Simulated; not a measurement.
Al5VN6: balancing the decomposition

These are results of an electronic-structure code, DFT PBE, scalar-relativistic, plane waves, PAW, not measurements. Settings: cutoff 420 eV, Γ-centred meshes spaced at most about 0.3 Å⁻¹, and about 0.25 Å⁻¹ or finer for metals (2π included), Gaussian smearing. No spin polarisation.

The zero of energy is the elements' standard structures at the same level (N₂ as a molecule); no fitted shifts are applied.

All energies are static (0 K, no zero-point motion).

A trial structure of Al5VN6 (reached from: Al and V ordered on rock salt sites; relaxed: space group P-3m1 (No. 164), a = 2.869 Å, c = 14.269 Å) has a formation energy of -1.138 eV/atom. At its composition the lowest mixture among the elements and 12 reference phases computed alike (others may be missing) consists of these:

| phase | source | ΔE_f (eV/atom) |
| --- | --- | --- |
| AlN (P6_3mc) | COD | -1.368 |
| VN (P-6m2) | Materials Project | -1.160 |

Q: Write the balanced decomposition and find its energy per atom, per formula unit and per mole of formula units.

A: Balancing Al, V and N gives Al5VN6 → 5 AlN + VN. The left side holds 12 atoms, and the products take 10/12 (AlN) and 2/12 (VN) of them. The mixture therefore lies at 10/12 × (-1.368) + 2/12 × (-1.160) = -1.333 eV/atom. The reaction energy is -1.333 − (-1.138) = -0.195 eV/atom. Times 12 atoms that is -2.340 eV per Al5VN6, and times 96.485 it is -226 kJ per mole of Al5VN6. Decomposition is downhill, so the trial structure is unstable against this mixture.
